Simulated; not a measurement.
A generator proposed this cell of TiSi₈Mo₃.

```cif
data_structure
_symmetry_space_group_name_H-M 'P4/mmm'
_symmetry_Int_Tables_number 123
_cell_length_a 4.7808
_cell_length_b 4.7808
_cell_length_c 8.3044
_cell_angle_alpha 90.000
_cell_angle_beta 90.000
_cell_angle_gamma 90.000
_cell_volume 189.80
loop_
_atom_site_label
_atom_site_type_symbol
_atom_site_symmetry_multiplicity
_atom_site_Wyckoff_symbol
_atom_site_fract_x
_atom_site_fract_y
_atom_site_fract_z
_atom_site_occupancy
Ti1 Ti 1 d 0.50000 0.50000 0.50000 1
Si1 Si 4 i 0.00000 0.50000 0.33300 1
Si2 Si 2 g 0.00000 0.00000 0.83300 1
Si3 Si 2 h 0.50000 0.50000 0.83300 1
Mo1 Mo 2 f 0.00000 0.50000 0.00000 1
Mo2 Mo 1 b 0.00000 0.00000 0.50000 1
```

Computed with an electronic-structure code, DFT PBE, scalar-relativistic, plane waves, PAW. Cutoff 420 eV; k points 4×4×2 on the computed 12-atom cell (Γ-centred); Gaussian smearing, width 0.10 eV; no spin polarisation.

Energies over the elements count from the elements' standard structures at the same level, with no fitted energy shifts.

Question: What does a single point on this coarse mesh give?

Answer: The pressure is -19.4 GPa (the mean over three directions, positive in compression), the largest force is 0.55 eV/Å, and the energy is −0.31 eV/atom against the elements. The shortest distance is 2.76 Å.

Question: Is it a good guess?

Answer: A fair one: relaxing gains about 0.16 eV/atom (the start's value is from the coarse mesh, so the gain is rough) in 9 ionic steps and ends at −0.47 eV/atom on the finer mesh. The symmetry stays P4/mmm (No. 123). The volume per atom shrinks by 13.3 %, from 15.8 to 13.7 Å³. The shortest distance goes from 2.76 Å (Si–Si) to 2.61 Å (Si–Si). Conventional cell: a = 4.551 Å, c = 7.948 Å. Ti is surrounded by 10 Si at 2.63–2.64 Å and 4 Mo at 3.22 Å; Si on a site of symmetry 2mm has 2 Ti at 2.63 Å, 3 Mo at 2.63–2.65 Å, 5 Si at 2.63–2.65 Å and 4 Si at 3.22 Å; around Mo on a site of symmetry mmm lie 10 Si at 2.62–2.65 Å and 4 Mo at 3.22 Å; 3 more sites not described.

The last run used an 8×8×6 mesh (in the run's order of axes) for its 12-atom cell and Gaussian smearing of 0.10 eV. The relaxation can't lower the symmetry of the start, and the grade says only how near the guess is to its own end. A structure relaxed within its symmetry needn't be a true minimum.

Wall-clock times with 12 atoms in the input, where recorded: PBE single point (2 runs), 15 to 56 s each; PBE cell relaxation (2 runs), 89 s to 4.4 min each. They ran on one thread of AMD EPYC (Zen 3). Launch command: `dft run input.yaml --threads 1 --pin off --max-ram 2560MiB --backend cpu --events-out ev --progress --plain --runs-dir out`. This isn't a like-for-like benchmark. The hosts were shared with other jobs. The program was a development build.
